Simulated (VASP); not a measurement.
InSbO2:

```
In Sb O
1.0
     4.29500    0.00000    0.00000
     0.00000    5.83600    0.00000
     0.00000    0.00000    6.35200
In Sb O
2 2 4
Direct
  0.75000 0.26645 0.26622
  0.25000 0.73355 0.26622
  0.75000 0.77553 0.79786
  0.25000 0.22447 0.79786
  0.75000 0.68163 0.09351
  0.75000 0.12269 0.84257
  0.25000 0.31837 0.09351
  0.25000 0.87731 0.84257
```

The cell was built by a generator and needn't be a form met in nature.

```yaml
Program: VASP 6.6.1
Task: relaxation of cell and atoms
Functional: PBE
Potentials_or_basis: VASP PAW PBE potentials, release 64 (In_d, Sb, O)
Cutoff: 520 eV
k_mesh: 6 × 4 × 4
Occupations: gaussian, width 0.03 eV
Spin: no spin polarisation
```

At the start: pressure 0.6 GPa; volume 19.90 Å³/atom.

**Question.** Where does the relaxation end?

**Answer.** Over 34 steps the energy falls by 4.8 meV/atom and the volume is 21.35 Å³/atom (+7.3 %); space group Pma2 (No. 28, to 0.05 Å).

Step by step:
```tsv
step	energy change (eV)	largest force (eV/Å)	pressure (GPa)	volume (Å³)
1	0.0000	0.0953	0.57	159.22
2	-0.0047	0.2797	-0.15	160.84
3	-0.0047	0.2931	-0.18	160.94
4	-0.0082	0.2457	-0.16	161.46
5	-0.0151	0.1365	-0.08	162.91
6	-0.0169	0.2863	0.17	165.82
7	-0.0181	0.2253	0.10	164.64
8	-0.0229	0.1677	0.04	165.73
9	-0.0254	0.2851	0.00	167.73
10	-0.0256	0.2304	0.02	167.27
11	-0.0309	0.1477	-0.01	168.51
12	-0.0340	0.0997	-0.07	170.54
13	-0.0363	0.0733	-0.27	171.40
14	-0.0363	0.0734	-0.27	171.41
15	-0.0371	0.0450	0.14	171.02
16	-0.0372	0.0341	0.04	171.11
17	-0.0374	0.0284	0.00	171.18
18	-0.0374	0.0331	-0.05	171.25
19	-0.0374	0.0255	-0.03	171.22
20	-0.0375	0.0221	0.02	171.20
21	-0.0375	0.0215	0.04	171.20
22	-0.0376	0.0150	-0.01	171.28
23	-0.0376	0.0249	-0.05	171.36
24	-0.0376	0.0157	-0.03	171.32
25	-0.0377	0.0205	-0.02	171.30
26	-0.0377	0.0329	0.00	171.28
27	-0.0378	0.0256	-0.01	171.26
28	-0.0378	0.0156	-0.05	171.23
29	-0.0379	0.0122	-0.01	171.12
30	-0.0379	0.0187	0.03	171.03
31	-0.0379	0.0101	0.01	170.96
32	-0.0379	0.0125	0.00	170.93
33	-0.0380	0.0102	0.01	170.90
34	-0.0380	0.0081	0.00	170.81
```

Final structure:
```
In Sb O
1.0
     4.26119    0.00000    0.00000
     0.00000    5.95078    0.00000
     0.00000    0.00000    6.73597
In Sb O
2 2 4
Direct
  0.75000 0.26903 0.25939
  0.25000 0.73097 0.25939
  0.75000 0.77837 0.80907
  0.25000 0.22163 0.80907
  0.75000 0.69485 0.09031
  0.75000 0.12074 0.84138
  0.25000 0.30515 0.09031
  0.25000 0.87926 0.84138
```

Cost: the PBE cell relaxation behind this (8 atoms in its input) needed 9.1 min of wall time on 4 MPI ranks of AMD EPYC 9R45 (Zen 5). The command was `mpirun -np 4 vasp_std > vasp.out`. The host was shared with other jobs, which can slow a run.
